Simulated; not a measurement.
**Levels of theory for WGe₂As₄ (MoSi2N4-type monolayer)**

All numbers come from a plane-wave code. Simulation only: non-magnetic, and no claim that this is the phase found in nature.

A free-standing MoSi2N4-type monolayer of WGe₂As₄, relaxed with r2SCAN. In-plane lattice: a = 3.664 Å, b = 3.664 Å, γ = 120.0°; thickness between the outer nuclei 10.03 Å. Around W lie 6 As at 2.57 Å; around As lie 1 Ge at 2.41 Å and 3 W at 2.57 Å; around Ge lie 4 As at 2.41 Å; around As lie 3 Ge at 2.41 Å.

```yaml
crystal:
  lattice:
    - [3.66397, 0.00000, 0.00000]
    - [-1.83198, 3.17309, 0.00000]
    - [0.00000, 0.00000, 43.63563]
  atoms:
    - { symbol: W, position: [0.00000, 0.00000, 0.29792] }
    - { symbol: As, position: [0.33333, 0.66667, 0.33122] }
    - { symbol: As, position: [0.33333, 0.66667, 0.26462] }
    - { symbol: Ge, position: [0.33333, 0.66667, 0.38656] }
    - { symbol: Ge, position: [0.33333, 0.66667, 0.20928] }
    - { symbol: As, position: [0.66667, 0.33333, 0.41285] }
    - { symbol: As, position: [0.66667, 0.33333, 0.18300] }
```
Two periodic directions, a and b.

Relaxed lattice by functional, symmetry kept:
```json
{"functional": "PBE", "k mesh": "12×12×1", "a (Å)": "3.693", "thickness (Å)": "10.17"}
{"functional": "r2SCAN", "k mesh": "12×12×1", "a (Å)": "3.664", "thickness (Å)": "10.03"}
```

Band edges at fixed r2SCAN geometry:
```tsv
level	k mesh	gap (eV)	kind	edges	least direct gap (eV)
PBE	12×12×1	0.45	direct	K	0.45
PBE+SOC	12×12×1	0.15	direct	K	0.15
r2SCAN	12×12×1	0.51	direct	K	0.51
HSE06	6×6×1	0.68	direct	K	0.68
PBE0	6×6×1	1.24	direct	K	1.24
```
PBE, PBE+SOC: smearing of 0.02 eV; the others have fixed occupations.
Wave cutoffs: 420 eV, 500 eV (r2SCAN).

The HSE06 gap is direct at K: 0.68 eV. Spin-orbit coupling changes the PBE gap by -0.291 eV, to 0.15 eV.

r2SCAN covers 26 % of the step from PBE to HSE06, while HSE06 needs about 30 times r2SCAN's rough cost (on a coarser mesh). Spin-orbit coupling moves the least or the direct gap by up to 0.29 eV, so it has to be included where a tenth of an eV counts. All these functionals give a gap of the same kind, direct.

Only the levels marked +SOC include spin-orbit coupling.

Small gaps with spin-orbit coupling can be splittings of inverted bands, not the fundamental gap; semilocal functionals often invert bands that the real crystal keeps in order.

Timing: 7 timed runs behind this (inputs of 7 atoms) needed 17 s to 12 min of wall time each (median 91 s), on 4 threads of Intel Xeon Platinum 8488C (Sapphire Rapids). Of these: PBE band structure, 17 s; r2SCAN single point, 24 s; r2SCAN relaxation, 83 s; PBE relaxation, 91 s; HSE06 single point, 12 min; PBE0 single point, 12 min. Launch command: `dft run input.yaml --threads 4 --pin off --max-ram 5529MiB --backend cpu --events-out ev --progress --plain --runs-dir out`. The times give a sense of scale, and aren't a controlled comparison. The hosts were shared with other jobs. The program was a development build.
